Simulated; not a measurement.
Method: DFT PBE, scalar-relativistic, plane waves, PAW. Settings: cutoff 420 eV, Γ-centred meshes spaced at most about 0.3 Å⁻¹, and about 0.25 Å⁻¹ or finer for metals (2π included), Gaussian smearing. No spin polarisation.

All energies are static (0 K, no zero-point motion).

Compare these two cells of TiSi₈Mo₃, each relaxed at this level.

A. Space group P4/mmm (No. 123), tetragonal, a = 4.551 Å, c = 7.948 Å. Ti is surrounded by 10 Si at 2.63–2.64 Å and 4 Mo at 3.22 Å; Si on a site of symmetry 2mm has 2 Ti at 2.63 Å, 3 Mo at 2.63–2.65 Å, 5 Si at 2.63–2.65 Å and 4 Si at 3.22 Å; Si on a site of symmetry 4mm has 5 Si at 2.63–2.66 Å, 4 Mo at 2.64 Å, 1 Ti at 2.64 Å and 4 Si at 3.22 Å; Si on a second site of symmetry 4mm is surrounded by 5 Si at 2.61–2.65 Å, 5 Mo at 2.62–2.67 Å and 4 Si at 3.22 Å; Mo on a site of symmetry mmm has 10 Si at 2.62–2.65 Å and 4 Mo at 3.22 Å; 1 more site not described.

B. Space group C222 (No. 21), orthorhombic, a = 4.646 Å, b = 8.265 Å, c = 8.597 Å. Ti has 8 Si at 2.55–2.64 Å, 2 Si at 2.88 Å and 4 Mo at 3.19 Å; around Si on a site of symmetry 2 lie 3 Si at 2.48–2.51 Å, 2 Mo at 2.57 Å, 2 Ti at 2.64 Å, 2 Si at 2.83 Å, 1 Ti at 2.88 Å and 4 Si at 3.15–3.24 Å; Si on a second site of symmetry 2 is surrounded by 5 Si at 2.52–2.75 Å, 5 Mo at 2.56–2.80 Å and 4 Si at 3.19–3.22 Å; around Si on a site of symmetry 1 lie 5 Si at 2.48–2.78 Å, 1 Ti at 2.55 Å, 4 Mo at 2.56–2.82 Å and 4 Si at 3.15–3.24 Å; Mo on a site of symmetry 222 has 10 Si at 2.56–2.80 Å and 4 Mo at 3.21 Å; 1 more site not described.

**Question.** Which would you expect to be lower, and how large is the difference?

**Answer.** A is lower, by 15 meV/atom. A has space group P4/mmm (No. 123), 13.7 Å³/atom and no gap on its mesh; B has space group C222 (No. 21), 13.8 Å³/atom and no gap. Counting Si atoms around Mo and Ti (those within 1.25 times the shortest such distance or 1.15 times the sum of covalent radii, 1.27 where that leaves under three; a plus sign parts nearer from farther groups), A has Ti 10, Mo 10 and B has Ti 8+2, Mo 10. B holds Si–Si bonds in all directions (shortest 2.48 Å); in A the shortest Si–Si distance is 2.61 Å, near bonding range too. Both come from invented guesses. Checks on A: no imaginary mode at Γ (other wave vectors untested).

The k mesh leaves some 4 meV/atom of noise in the energy of each metallic cell. Cells relaxed within their symmetry can be saddle points.
